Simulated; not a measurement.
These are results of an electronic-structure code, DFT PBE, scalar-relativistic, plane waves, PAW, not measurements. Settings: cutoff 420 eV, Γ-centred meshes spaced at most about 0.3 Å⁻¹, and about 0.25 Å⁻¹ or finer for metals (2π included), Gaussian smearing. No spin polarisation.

Temperature and zero-point effects are left out.

Question: Order these relaxed structures of Zr₃AlN₃ by energy, lowest first, with the energy over the lowest of them.
A.

```
Zr Al N
1.0
     3.24557    0.00000    0.00000
     0.00000    3.24557    0.00000
     0.00000    0.00000    8.47646
Zr Al N
3 1 3
Direct
  0.50000 0.50000 0.27658
  0.50000 0.50000 0.72342
  0.00000 0.00000 0.00000
  0.00000 0.00000 0.50000
  0.00000 0.00000 0.26360
  0.00000 0.00000 0.73640
  0.50000 0.50000 0.00000
```

B.

```
Zr Al N
1.0
     3.17455    0.00000    0.00000
    -1.58727    2.74924    0.00000
     0.00000    0.00000   10.46616
Zr Al N
3 1 3
Direct
  0.33333 0.66667 0.75477
  0.66667 0.33333 0.49674
  0.33333 0.66667 0.23958
  0.00000 0.00000 0.99927
  0.66667 0.33333 0.89380
  0.00000 0.00000 0.63204
  0.00000 0.00000 0.36380
```

C.

```
Zr Al N
1.0
     3.26537    0.00000    0.00000
    -1.63269    2.82789    0.00000
     0.00000    0.00000    9.96402
Zr Al N
3 1 3
Direct
  0.33333 0.66667 0.77113
  0.33333 0.66667 0.22887
  0.00000 0.00000 0.50000
  0.00000 0.00000 0.00000
  0.33333 0.66667 0.00000
  0.66667 0.33333 0.63831
  0.66667 0.33333 0.36169
```

Answer: A (0 meV/atom), C (70 meV/atom), B (96 meV/atom). Forms: A P4/mmm; C P-6m2; B P3m1. Counting N atoms around Al and Zr (those within 1.25 times the shortest such distance or 1.15 times the sum of covalent radii; a slash parts the counts of unlike sites): A has Zr 5/6, Al 2; C has Zr 4/6, Al 3; B has Zr 3/6, Al 3. All come from invented guesses.

For metals, differences of a few meV/atom aren't resolved. Cells relaxed within their symmetry can be saddle points. Some candidate types were left out of the draw beforehand, so a known form may be missing.
